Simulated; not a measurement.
input.yaml

```yaml
crystal:
  lattice:
    - [2.2921012302, 0.0, 0.0]
    - [0.0, 2.2921012302, 0.0]
    - [0.0, 0.0, 2.2921012302]
  atoms:
    - { symbol: Ni, position: [0.0, 0.0, 0.0] }
hamiltonian:
  xc: r2scan
  pseudopotentials:
    kind: paw
    paw:
      Ni: "pseudopotentials/Ni.paw"
basis:
  ecutwfc: 500
  fft_grid_basis: typed
kpoints:
  mp_grid: { grid: [22, 22, 22], shift: [0, 0, 0] }
magnetization:
  spin_polarized: false
scf:
  occupations: { method: fermi_dirac, width: 0.1 }
```

Output

```
Engine: dft, x86_64-unknown-linux-gnu
Pseudopotentials: kind: paw
Pseudopotential: Ni, paw, valence charge 18, recommended cutoff 500 eV (meta_gga) 
Functional definition: r2SCAN
  parameter k0 = 0.174
  parameter k1 = 0.065
  parameter a1 = 4.9479
  exchange = r2scan_x(k0 = k0, k1 = k1, a1 = a1)
  correlation = r2scan_c
Crystal: 1 atoms, lattice volume = 12.042 Å³
Basis set: ecut = 500 eV, 305 PW (Γ), exchange–correlation on 72×72×72 points (64 copies of the dense FFT grid, shifted against one another)
Bands: 13, of which v1, the nominal top of the filled ones, is band 9 counted from 1 (8 counted from 0)
Symmetry: 48 space group operations
Space group: Pm-3m (ITA 221), of the structure as read, at distance tolerance 2.3e-5 Å
k-points: 364 of 10648
Non-local potential: Ni, projectors of the file, l = 0: 3, l = 1: 2, l = 2: 3, l = 3: 1
PAW form: soft (Blöchl's): semilocal exchange-correlation on the pseudo side does not see the compensation charge
PAW frozen core: Ni, regenerated for the run's functional (the file was generated under x = pbe(κ = 0.804, μ = 0.2195149727645171), c = pbe(β = 0.06672455060314922))
PAW one-centre angular grid: Ni, 590 points (default); XC on 160 Gauss nodes
Initial density: superposition of atomic densities (neutral atoms: chi_scale 0, normalization atom), corrected by the library's trained network
Initial wavefunctions: pseudopotential atomic-orbital guess
Functional: x = r2scan, c = r2scan; τ floored in thin density (d = 2e-4 eV/Å³)
SCF iter   1: F=—  HF=-5844.428885 eV  |F-HF|=—  |Δ(HF+E_count)|=         —  Δρ=2.09e-2  dr2=2.68e-2  dr2_τ=3.50e-2  ethr=1.77e-3  ⟨swp⟩=5.3  Hψ=24253  notcnv=0
SCF iter   2: F=—  HF=-5844.492471 eV  |F-HF|=—  |Δ(HF+E_count)|=   6.36e-2  Δρ=1.07e-2  dr2=7.62e-3  dr2_τ=5.36e-4  ethr=1.49e-4  ⟨swp⟩=2.8  Hψ=11922  notcnv=0
SCF iter   3: F=—  HF=-5844.491254 eV  |F-HF|=—  |Δ(HF+E_count)|=   1.22e-3  Δρ=1.37e-3  dr2=9.93e-5  dr2_τ=5.05e-5  ethr=4.23e-5  ⟨swp⟩=2.6  Hψ=6909  notcnv=0
SCF iter   4: F=—  HF=-5844.491679 eV  |F-HF|=—  |Δ(HF+E_count)|=   4.25e-4  Δρ=5.17e-3  dr2=1.75e-3  dr2_τ=4.17e-6  ethr=5.52e-7  ⟨swp⟩=2.0  Hψ=8179  notcnv=0
SCF iter   5: F=—  HF=-5844.491589 eV  |F-HF|=—  |Δ(HF+E_count)|=   8.93e-5  Δρ=2.41e-3  dr2=3.80e-4  dr2_τ=2.11e-6  ethr=5.52e-7  ⟨swp⟩=2.1  Hψ=8493  notcnv=0
SCF iter   6: F=—  HF=-5844.491535 eV  |F-HF|=—  |Δ(HF+E_count)|=   5.40e-5  Δρ=1.70e-4  dr2=3.67e-7  dr2_τ=2.17e-7  ethr=5.52e-7  ⟨swp⟩=2.2  Hψ=6914  notcnv=0
SCF iter   7: F=—  HF=-5844.491536 eV  |F-HF|=—  |Δ(HF+E_count)|=   9.80e-7  Δρ=1.33e-4  dr2=1.21e-6  dr2_τ=1.04e-8  ethr=5.56e-10  ⟨swp⟩=3.2  Hψ=12958  notcnv=0
SCF iter   8: F=—  HF=-5844.491536 eV  |F-HF|=—  |Δ(HF+E_count)|=   1.32e-7  Δρ=4.12e-5  dr2=1.23e-7  dr2_τ=1.12e-9  ethr=2.04e-9  ⟨swp⟩=2.3  Hψ=6285  notcnv=0
SCF iter   9: F=-5844.491536 eV  HF=-5844.491536 eV  |F-HF|=6.16e-9  |Δ(HF+E_count)|=   1.22e-8  Δρ=1.10e-5  dr2=9.18e-9  dr2_τ=5.77e-11  ethr=5.56e-10  ⟨swp⟩=2.3  Hψ=9693  notcnv=0
SCF 1 converged in 9 iterations: F = -5844.491536 eV  dr2 = 9.18e-9
SCF converged after 9 iterations
Free energy (F): -5844.491536 eV
Harris-Foulkes:  -5844.491536 eV  (|F-HF|=6.16e-9)
Internal energy: -5844.423581 eV  (E = F + TS)
E sigma→0 (E₀):  -5844.457559 eV
Entropy (-TS):   -0.067955 eV (-67.955 meV/atom)
Fermi energy:    15.692252 eV
--- Per-component energies (eV) ---
  E_band       = -344.057620
  E_kinetic    = 283.523819
  E_local      = -3720.250698  (includes V_loc(G=0)·N_el)
  E_nonlocal   = 644.821075
  E_hartree    = 1561.286064
  E_xc         = -77.849375
  E_vxc        = -115.508673  (∫ρ·V_xc dr)
  E_paw        = -1648.048913  (= ΣΔE_a)
  E_vpaw       = -567.794143  (= ΣTr[D̂ρ^β])
  E_aug_tail   = 0.000228  (compensation charges beyond the density's cutoff)
  E_vtau       = 8.570945  (kinetic-family band-sum trace: ∫τ·v_τ [+ j·A + Jᵃ·Aᵃ] dr)
  E_ewald      = -2887.605713
  E_core_change = -0.300069  (= ΣΔE_core)
  E_smearing   = -0.067955  (= −TS)
  E_closure    = 0.000000  (closes the sum)
  Σ components = -5844.491536   (vs F -5844.491536, Δ=0.00e0)
```

Launched by

```sh
dft run input.yaml --threads 1 --pin off --max-ram 3584MiB --backend cpu --events-out ev --progress --plain --runs-dir out
```

On 1 thread of Intel(R) Xeon(R) Platinum 8259CL CPU @ 2.50GHz (Skylake/Cascade Lake) (shared host) this took about 11 s of wall time and 11 s of CPU time.
